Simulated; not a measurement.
MgBe₂Te₂O: competing structures

Level of theory: DFT PBE, scalar-relativistic, plane waves, PAW. All cells share a 420 eV cutoff and Γ-centred k meshes spaced at most about 0.3 Å⁻¹ (about 0.25 or finer for metals, 2π included). No spin polarisation.

The zero of energy is the elements' standard structures at the same level (O₂ as a molecule); no fitted shifts are applied.

Temperature and zero-point effects are left out. The comparison covers the computed candidates alone. Weakly bound directions are ill-defined at this level, which has no dispersion term (P4mm, P-4m2, P-3m1), and this can change margins and order among such cells. These runs have no spin–orbit coupling, which can matter for Te. The reference form of Te is held partly by dispersion forces, which this level lacks.

Invented guesses were relaxed alike, and ends that match in structure were merged. ΔE counts from the first row. Coordination counts O or Te atoms around Be and Mg (for each partner element, those within 1.25 times its shortest distance or 1.15 times the sum of covalent radii, where it is the nearest in units of that sum or under 1.3; a plus sign parts groups by distance over the sum of covalent radii; the shortest distance is added where it exceeds 1.18 times the sum of covalent radii). The ends were matched against large subsets of the Crystallography Open Database and the Materials Project, so a missing match doesn't prove that a structure is unreported.

```csv
#,reached from,type and space group,atoms,Å³/atom,coordination,ΔE (meV/atom),gap on mesh (eV),in databases
1,LaYMn2Si2 type (P4mm),P4mm (No. 99),6,22.8,"Mg 5, Be 2+2",0,0.00,no match
2,YCr2Si2C type (P4/mmm),P4/mmm (No. 123),6,16.9,"Mg 8, Be 6",28,0.00,no match
3,Pr2FeSi2Ru type (P-4m2),P-4m2 (No. 115),6,19.5,"Mg 4, Be 5",255,0.00,no match
4,LiCeCu2P2 type (P-3m1),P-3m1 (No. 164),6,17.6,"Mg 6, Be 3",754,0.00,no match
5,random cell,P6/mmm (No. 191),6,17.4,"Mg 2 from 2.5 Å, Be 2",968,0.00,no match
6,random cell,P6/mmm (No. 191),6,24.4,"Mg 2, Be 6 from 3.7 Å",1193,0.00,no match
```

The lowest: Space group P4mm (No. 99), tetragonal, a = 3.679 Å, c = 10.108 Å. Around Mg lie 4 Te at 2.76 Å and 1 Te at 3.07 Å; Be has 2 O at 1.90 Å and 2 Te at 2.43 Å; Te on its first site has 4 Mg at 2.76 Å; around Te on its second site lie 4 Be at 2.43 Å and 1 Mg at 3.07 Å; O is surrounded by 4 Be at 1.90 Å. Its energy over the elements is −0.61 eV/atom. Whether it is stable depends on the other phases of the system, which aren't compared here. An observed structure of this formula, if there is one, may be missing.

```
CELL_PARAMETERS angstrom
3.67937 0.00000 0.00000
0.00000 3.67937 0.00000
0.00000 0.00000 10.10761
ATOMIC_POSITIONS crystal
Mg 0.00000 0.00000 0.60694
Be 0.50000 0.00000 0.14645
Be 0.00000 0.50000 0.14645
Te 0.50000 0.50000 0.69776
Te 0.00000 0.00000 0.30359
O 0.50000 0.50000 0.09881
```

The second: Space group P4/mmm (No. 123), tetragonal, a = 3.638 Å, c = 7.669 Å. Around Mg lie 8 Te at 3.13 Å; Be has 2 O at 1.82 Å, 4 Be at 2.57 Å and 4 Te at 2.75 Å; around Te lie 4 Be at 2.75 Å and 4 Mg at 3.13 Å; around O lie 4 Be at 1.82 Å. Counting O or Te atoms around Be and Mg, the first has Mg 5, Be 2+2 and the second has Mg 8, Be 6. Cells relaxed within their symmetry can be saddle points. Some candidate types were left out of the draw beforehand, so a known form may be missing.
